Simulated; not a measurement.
## What a trial cell of W2Se relaxes into

Level of theory: DFT PBE, scalar-relativistic, plane waves, PAW. Cutoff 420 eV, Γ-centred k mesh, Gaussian smearing, no spin polarisation in the final step.

The start puts W2Se on the fluorite structure type (Fm-3m, No. 225), with Se in place of Ca, W in place of F, at a guessed volume.

```
W Se
1.0
     0.00000    3.05327    3.05327
     3.05327    0.00000    3.05327
     3.05327    3.05327    0.00000
W Se
2 1
Direct
  0.25000 0.25000 0.25000
  0.75000 0.75000 0.75000
  0.00000 0.00000 0.00000
```

Cell and atoms relax at zero pressure; the relaxation can't lower the symmetry of the start. After a coarse first stage the cell is made exact in the group found at 0.06 Å.

Formation energies are uncorrected and refer to the elements' standard structures at the same level.

Problem. Which crystal results?

Solution. It keeps Fm-3m (No. 225). The result has the fluorite structure. Conventional cell: a = 5.950 Å. Around W lie 4 Se at 2.58 Å and 6 W at 2.98 Å; around Se lie 8 W at 2.58 Å.

Space group Fm-3m (No. 225). a = 5.950 Å, b = 5.950 Å, c = 5.950 Å, α = 90.00°, β = 90.00°, γ = 90.00°
```
atom site symmetry x y z
   W    8c      -43m  0.2500  0.7500  0.7500
  Se    4a m-3m  0.0000  0.0000  0.0000
```

Problem. What are its volume, energy, density and gap?

Solution. The volume per atom is 17.55 Å³. The density is 14.08 g/cm³ and the energy over the elements is 1.24 eV/atom. The gap on the 14×14×14 mesh is 0 eV (a metal).

The final run used a 14×14×14 mesh on its 3-atom cell and 0.10 eV smearing. The k mesh leaves about 4 meV/atom of noise in metals. Spin–orbit coupling is left out. A structure relaxed within its symmetry needn't be a true minimum.

Cost: 3 runs of about 0.54 core-minutes in all, on Arm Neoverse V2 (shared hosts).